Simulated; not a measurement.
**Where the states of SbAs lie**

```
CELL_PARAMETERS angstrom
4.93672 0.00000 0.00000
-2.46836 4.27533 0.00000
0.00000 0.00000 6.21996
ATOMIC_POSITIONS crystal
As 0.33333 0.66667 0.97100
As 0.66667 0.33333 0.47100
Sb 0.33333 0.66667 0.40500
Sb 0.66667 0.33333 0.90500
```

The conventional cell has a = 4.937 Å, b = 4.937 Å, c = 6.220 Å, α = 90.00°, β = 90.00°, γ = 120.00°. Around As (atom 1) lie 4 Sb at 2.70 to 2.88 Å. Sb (atom 3) is surrounded by 4 As at 2.70 to 2.88 Å.

The structure comes from a relaxation in the same program, started in the wurtzite type, and has space group P6_3mc. Whether it is a known phase or the ground state wasn't checked.

Spin–orbit coupling is left out, though it moves levels of the heavy atoms by tenths of an eV or more.

Computed with DFT, PBE, all-electron LAPW, scalar-relativistic.

Sampling and basis: a Γ-centred 9×9×5 k mesh, Fermi–Dirac smearing of 0.03 eV, basis error target 1 meV/atom, no spin polarisation.

States per eV and cell, averaged over 0.4 eV, from -13.0 to 4.8 eV, with energies (bin centres) from the Fermi level; empty bins are left out. 

```csv
E (eV),total
-12.9,0.56
-12.5,1.39
-12.1,2.12
-11.7,1.84
-11.3,3.17
-10.9,0.91
-9.7,0.54
-9.3,3.58
-8.9,1.71
-8.5,1.51
-8.1,1.03
-7.7,0.63
-7.3,0.48
-6.9,0.29
-6.5,0.17
-6.1,0.05
-5.3,0.11
-4.9,1.92
-4.5,3.02
-4.1,2.92
-3.7,2.31
-3.3,3.51
-2.9,3.14
-2.5,3.20
-2.1,2.49
-1.7,1.60
-1.3,2.50
-0.9,1.73
-0.5,0.98
-0.1,0.88
0.3,2.08
0.7,2.75
1.1,3.28
1.5,3.04
1.9,3.95
2.3,3.39
2.7,2.42
3.1,2.29
3.5,1.84
3.9,2.25
4.3,2.36
4.7,2.20
```

Run time: the run behind this (4 atoms in its input) took 2 min of wall time on one thread (processor not recorded). The command was `dft run input.yaml --threads 1 --pin off --max-ram 3072MiB --backend cpu --events-out ev --progress --plain --runs-dir out`. The program was a development build.
